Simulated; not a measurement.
# ZnO with Br replacing O: Gradients around a point defect

Defect: Br replacing O, cell charge +1, 48 atoms; a supercell of ZnO (wurtzite type, P6_3mc) built from a structure deposited in the COD, with the ions relaxed around the defect (PBE).

```
CELL_PARAMETERS angstrom
6.49862 0.00000 0.00000
-4.87396 8.44195 0.00000
0.00000 0.00000 10.41142
ATOMIC_POSITIONS crystal
Zn 0.14502 0.24232 0.26758
Zn 0.16229 0.22585 0.74033
Zn 0.17792 0.56090 0.24846
Zn 0.16874 0.55724 0.75408
Zn 0.12398 0.83614 0.26919
Zn 0.15946 0.88024 0.73929
Zn 0.72375 0.24802 0.26651
Zn 0.67809 0.22792 0.74084
Zn 0.65714 0.54930 0.24865
Zn 0.66598 0.55550 0.75389
Zn 0.66962 0.89167 0.24755
Zn 0.66620 0.88809 0.75620
Zn 0.33319 0.11070 0.94215
Zn 0.33331 0.10930 0.50218
Zn 0.33200 0.44314 0.99623
Zn 0.33811 0.44985 0.50388
Zn 0.33265 0.77975 0.99830
Zn 0.33960 0.77530 0.50319
Zn 0.83564 0.11437 0.99845
Zn 0.82736 0.10428 0.50376
Zn 0.83382 0.44446 0.99816
Zn 0.83944 0.45224 0.50328
Zn 0.83498 0.77803 0.99924
Zn 0.82225 0.77438 0.50312
Br 0.32916 0.10359 0.18026
O 0.33383 0.11081 0.69431
O 0.33074 0.44498 0.18712
O 0.33582 0.44842 0.69138
O 0.33754 0.77848 0.18882
O 0.33820 0.77664 0.69087
O 0.83462 0.11432 0.19006
O 0.82893 0.10633 0.69062
O 0.84405 0.45302 0.18931
O 0.83851 0.45052 0.69106
O 0.82171 0.77111 0.18978
O 0.82527 0.77544 0.69092
O 0.16597 0.22336 0.45046
O 0.16200 0.22502 0.93132
O 0.16787 0.55540 0.43818
O 0.16792 0.55692 0.94279
O 0.16257 0.88390 0.45070
O 0.16036 0.88204 0.93064
O 0.67111 0.22520 0.44957
O 0.67626 0.22643 0.93208
O 0.66573 0.55475 0.43818
O 0.66619 0.55506 0.94289
O 0.66645 0.88838 0.43699
O 0.66865 0.89090 0.94532
```

Sites (sets of like atoms) are named by element and the number of their first atom in this list.

The defect sits at fractional position (0.3292, 0.1036, 0.1803).

All values are calculated (DFT, r2SCAN, plane waves and PAW, scalar-relativistic, 500 eV cutoff, Γ-centred 3×2×2 k-points, Fermi–Dirac smearing 0.01 eV, cell charge +1), not measured.

V_zz is the principal component of the electric field gradient with the largest magnitude, η = (V_xx − V_yy)/V_zz and C_Q = eQV_zz/h.

Moments used: Q(79Br) = 308.7 mb; Q(67Zn) = 122.0 mb; Q(17O) = -25.58 mb.

The last gradient column comes from a run on the pure host: its own cell of 4 atoms at the same lattice, r2SCAN, 12×12×7 k-points, ions relaxed with PBE. Small differences can come from the two k-meshes.

(1) List the sites by distance from the defect with their parameters.

Answers

(1) The run is not spin-polarised.

```json
{"site": "Br", "atoms alike": "1", "distance (Å)": "0.00", "to the next image (Å)": "6.50", "V_zz (10²¹ V/m²)": "2.39", "η": "0.85", "C_Q (MHz)": "17.8", "V_zz (η) in the pure host": "O -0.27 (0.00)"}
{"site": "Zn1", "atoms alike": "1", "distance (Å)": "2.39", "to the next image (Å)": "4.86", "V_zz (10²¹ V/m²)": "9.72", "η": "0.16", "C_Q (MHz)": "28.7", "V_zz (η) in the pure host": "0.53 (0.00)"}
{"site": "Zn7", "atoms alike": "1", "distance (Å)": "2.40", "to the next image (Å)": "4.88", "V_zz (10²¹ V/m²)": "9.89", "η": "0.16", "C_Q (MHz)": "29.2", "V_zz (η) in the pure host": "0.53 (0.00)"}
{"site": "Zn5", "atoms alike": "1", "distance (Å)": "2.44", "to the next image (Å)": "6.45", "V_zz (10²¹ V/m²)": "11.70", "η": "0.06", "C_Q (MHz)": "34.5", "V_zz (η) in the pure host": "0.53 (0.00)"}
{"site": "Zn13", "atoms alike": "1", "distance (Å)": "2.48", "to the next image (Å)": "6.95", "V_zz (10²¹ V/m²)": "11.41", "η": "0.01", "C_Q (MHz)": "33.7", "V_zz (η) in the pure host": "0.53 (0.00)"}
{"site": "O29", "atoms alike": "1", "distance (Å)": "3.20", "to the next image (Å)": "5.58", "V_zz (10²¹ V/m²)": "2.54", "η": "0.61", "C_Q (MHz)": "-1.57", "V_zz (η) in the pure host": "-0.27 (0.00)"}
{"site": "O34", "atoms alike": "1", "distance (Å)": "6.09", "to the next image (Å)": "6.28", "V_zz (10²¹ V/m²)": "-0.42", "η": "0.76", "C_Q (MHz)": "0.257", "V_zz (η) in the pure host": "-0.27 (0.00)"}
{"site": "Zn4", "atoms alike": "1", "distance (Å)": "6.60", "to the next image (Å)": "6.70", "V_zz (10²¹ V/m²)": "-0.44", "η": "0.56", "C_Q (MHz)": "-1.30", "V_zz (η) in the pure host": "0.53 (0.00)"}
```

The nearest sites are listed, then the nearest (where missing) and the farthest of each element: 8 of 48 sites, with |V_zz| up to 3.65 on the others.

Against the pure host, among the host's own atoms, the gradient tensor moves most on Zn5 at 2.44 Å, by 11.89 along its most changed direction (V_zz from 0.53 to 11.70, now along another axis); on Zn4, the farthest listed (6.60 Å), it moves by 0.92. On Zn1, Zn7, Zn5 and O29 the largest value lies along another axis than in the host, so the two V_zz can't be compared directly. On Zn4 the defect's part outweighs the host's, and V_zz turns sign along the same axis.

The impurity has 4 Zn at 2.39–2.48 Å.

The defect repeats with the cell of 48 atoms, so it feels its images. O34 and Zn4 lie about as near to a second image as to the first, so V_zz and η there (zeros too) aren't those beside a lone defect. The shape of the repeated cell lowers the symmetry of the defect's site from 3m to 1, so η and the spread among like neighbours partly reflect the cell. A uniform background compensates the cell's charge. With these PAW files V_zz is typically within 2 to 3 % of all-electron values, but misses above 10 % occur on Zn.

Of two timed runs behind this (inputs of 4 to 48 atoms), the shorter took 44 s of wall time and the longer 2.5 min, on 1 to 4 threads of Arm Neoverse N1 or Arm Neoverse V1. Launch command of the longer: `dft run input.yaml --threads 4 --pin off --max-ram 8192MiB --backend cpu --events-out ev --progress --plain --runs-dir out`. The machines were shared, and the program was a development build.
